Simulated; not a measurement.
## Run, BaGa$_{2}$H$_{2}$

The input, for the program (plane waves, PAW):

```yaml
crystal:
  lattice:
    - [4.363731, 0.0, 0.0]
    - [-2.04257, 6.075091, 0.0]
    - [0.0, 0.0, 19.34830123]
  atoms:
    - { symbol: H, position: [0.478965, 0.892783, 0.51178708] }
    - { symbol: H, position: [0.795589, 0.624479, 0.53342387] }
    - { symbol: Ba, position: [0.999293, 0.986127, 0.43931505] }
    - { symbol: Ga, position: [0.626268, 0.13397, 0.56068495] }
    - { symbol: Ga, position: [0.774548, 0.407912, 0.4617715] }
kpoints:
  mp_grid: { grid: [4, 3, 1], shift: [0.5, 0.5, 0.0] }
magnetization:
  spin_polarized: false
scf:
  occupations: { method: fermi_dirac }
  lower_state_search: "off"
  max_iter: 200
hamiltonian:
  pseudopotentials: { kind: paw }
  xc: r2scan
efield:
  axis: 3
  dipole_correction: true
basis:
  ecutwfc: 500
  fft_grid_basis: typed
output:
  forces: true
  stress: true
  eigenvalues: true
  populations: true
  elf: true
  write_potential: true
  volumetric_format: npy
  dos:
    e_range: [-12, 8]
    de: 0.05
    projected: { site_lists: { Ba: [Ba], Ga: [Ga], H: [H] } }
    method: { smearing: { sigma: 0.1, scheme: gaussian } }
  write_potential_components: true
checkpoint:
  read: saved_state
```

The run starts from an earlier solution of this cell. 

Excerpt of what it printed:

```
Pseudopotentials: kind: paw
Pseudopotential: H, paw, valence charge 1, recommended cutoff 500 eV (meta_gga), H.paw
Pseudopotential: Ba, paw, valence charge 10, recommended cutoff 500 eV (meta_gga), Ba.paw
Pseudopotential: Ga, paw, valence charge 13, recommended cutoff 500 eV (meta_gga), Ga.paw
Functional definition: r2SCAN
  exchange = r2scan_x(k0 = k0, k1 = k1, a1 = a1)
  correlation = r2scan_c
Crystal: 5 atoms, lattice volume = 512.925 Å³
Basis set: ecut = 500 eV, 12981 PW (Γ), exchange–correlation on 128×192×576 points (64 copies of the dense FFT grid, shifted against one another)
Bands: 24, of which v1, the nominal top of the filled ones, is band 19 counted from 1 (18 counted from 0)
Symmetry: 1 space group operations
Space group: P1 (ITA 1), of the structure as read, at distance tolerance 8.0e-5 Å
k-points: 6 of 12 (time reversal used)
Initial density: read from a saved state, or passed on in memory by an earlier SCF of this step, an earlier step, the calling program or the single point that the run made first
Functional: x = r2scan, c = r2scan; τ floored in thin density (d = 2e-4 eV/Å³)
SCF iter   1: F=-13575.0252 eV  Δρ=3.59e-4  dr2=4.86e-4  dr2_τ=1.14e-4  p=-0.321 e·Å  D=-1.13e-1 V/Å  ΔV_dip=2.19 eV  dr2_dipole=1.25e-4  V_vac-E_F(+/−)=4.65/2.46 eV
SCF iter   2: F=-13575.0260 eV  Δρ=6.51e-5  dr2=1.15e-4  dr2_τ=6.63e-7  p=-0.329 e·Å  D=-1.16e-1 V/Å  ΔV_dip=2.24 eV  dr2_dipole=2.92e-5  V_vac-E_F(+/−)=4.62/2.38 eV
SCF iter   3: F=-13575.0261 eV  Δρ=3.30e-5  dr2=1.03e-5  dr2_τ=1.95e-7  p=-0.326 e·Å  D=-1.15e-1 V/Å  ΔV_dip=2.23 eV  dr2_dipole=5.09e-7  V_vac-E_F(+/−)=4.62/2.39 eV
SCF iter   4: F=-13575.0262 eV  Δρ=1.08e-5  dr2=1.10e-6  dr2_τ=1.34e-8  p=-0.326 e·Å  D=-1.15e-1 V/Å  ΔV_dip=2.23 eV  dr2_dipole=1.39e-7  V_vac-E_F(+/−)=4.62/2.39 eV
SCF iter   5: F=-13575.0262 eV  Δρ=7.44e-6  dr2=6.51e-7  dr2_τ=2.87e-9  p=-0.326 e·Å  D=-1.15e-1 V/Å  ΔV_dip=2.23 eV  dr2_dipole=1.27e-7  V_vac-E_F(+/−)=4.62/2.40 eV
SCF iter   6: F=-13575.0262 eV  Δρ=1.39e-6  dr2=2.54e-8  dr2_τ=2.02e-10  p=-0.326 e·Å  D=-1.15e-1 V/Å  ΔV_dip=2.22 eV  dr2_dipole=2.39e-10  V_vac-E_F(+/−)=4.62/2.40 eV
Free energy (F): -13575.0262 eV
Harris-Foulkes:  -13575.0262 eV  (|F-HF|=3.32e-8)
Internal energy: -13574.9859 eV  (E = F + TS)
E sigma→0 (E₀):  -13575.0060 eV
Entropy (-TS):   -0.0403 eV (-8.057 meV/atom)
Fermi energy:    -1.4639 eV
Dipole field:    D = -0.1150 V/Å  (p = -0.3259 e·Å, saw-weighted, corrected)
Work function:   Φ+ = 4.6216 eV   Φ− = 2.3972 eV
Levels:          The Fermi level and band energies are counted from a zero that moves with the ramp; work functions are not
--- Per-component energies (eV) ---
  E_band       = -541.1027
  E_kinetic    = 418.9357
  E_local      = -15534.4593  (includes V_loc(G=0)·N_el)
  E_nonlocal   = 904.8493
  E_hartree    = 7405.9975
  E_xc         = -296.1500
  E_vxc        = -287.4024  (∫ρ·V_xc dr)
  E_paw        = -9250.8400  (= ΣΔE_a)
  E_vpaw       = -870.0073  (= ΣTr[D̂ρ^β])
  E_aug_tail   = -0.0009  (compensation charges beyond the density's cutoff)
  E_vtau       = 15.5406  (kinetic-family band-sum trace: ∫τ·v_τ [+ j·A + Jᵃ·Aᵃ] dr)
  E_efield     = 0.0187  (sawtooth field / dipole correction)
  E_vefield    = -0.5625  (∫n·V_field dr)
  E_ewald      = 2777.8989
  E_core_change = -1.2357  (= ΣΔE_core)
  E_smearing   = -0.0403  (= −TS)
--- Forces (eV/Å), atoms counted from 1 ---
  atom   1  H     -0.1285     0.0056    -0.2713
  atom   2  H      0.3563    -0.7355    -1.5088
  atom   3  Ba     0.4379    -1.0149     0.3998
  atom   4  Ga    -0.1278     0.1404     0.0663
  atom   5  Ga    -0.5379     1.6043     1.3141
--- Stress (GPa, compression-positive) ---
       -0.4641      -0.1776      -0.0204
       -0.1776      -0.1146      -0.0952
       -0.0204      -0.0952      -0.7500
  P = ⅓ Tr σ = -0.4429 GPa (-4.429 kbar)
--- Löwdin populations: 5 sites ---
  site symbol       q [e]
     0      H      1.2928
     1      H      1.1487
     2     Ba      8.2616
     3     Ga     13.1003
     4     Ga     13.7899
  spilling = 0.0107 (of n_electrons = 38.0000)
```

Origin: a slab in vacuum, so it need not be a known compound. Caveats: the exchange-correlation potential is rough where the density is thin; atoms or cell far from equilibrium; stress is the mean over slab and vacuum.

Run time: the run behind this (5 atoms in its input) took 47 s on 2 threads (processor not recorded). The program was a development build.
